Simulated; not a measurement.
# Two states of FeO

```xyz
4
Lattice="4.4276 2.2138 2.2138 2.2138 4.4276 2.2138 2.2138 2.2138 4.4276" Properties=species:S:1:pos:R:3 pbc="T T T"
Fe    0.0000    0.0000    0.0000
Fe    4.4276    4.4276    4.4276
O     2.2138    2.2138    2.2138
O     6.6414    6.6414    6.6414
```

The numbers come from plane-wave PAW DFT: PBE, with U_eff = 3.75 eV on Fe d (all-electron-ortho-atomic projectors), 420 eV, 7×7×7 Γ-centred k points, fermi-dirac occupations (width 0.0838 eV). Nothing was relaxed.

State A: Fe1 up, Fe2 up (collinear spin). State B: Fe1 down, Fe2 up (collinear spin).

Which state is lower, and how do they differ?

State B is lower by 20.6 meV an atom at zero smearing.

| state | free energy (meV/atom) | largest moment in a small sphere (μB) | net moment (μB/cell) | gap on mesh (eV) | pressure (GPa) | largest force (eV/Å) |
| --- | --- | --- | --- | --- | --- | --- |
| A | 20.6 | 3.52 | 8.00 | 0.68 | -2.4 | 0.31 |
| B | 0.0 | 3.46 | 0.00 | 1.42 | -3.5 | 0.27 |

Origin: a known structure type with other elements, at an estimated volume, so it need not be a known compound. Caveats: gaps of Fe, Co and Ni magnets come out low on these datasets; the state breaks the symmetry of the cell; an odd or shifted mesh can miss the band edges, so this level's true gap may be smaller.

Timing: of two timed runs behind this (inputs of 4 atoms), the shorter took 1.7 min of wall time and the longer 2.5 min, on one thread (processor not recorded). The program was a development build.
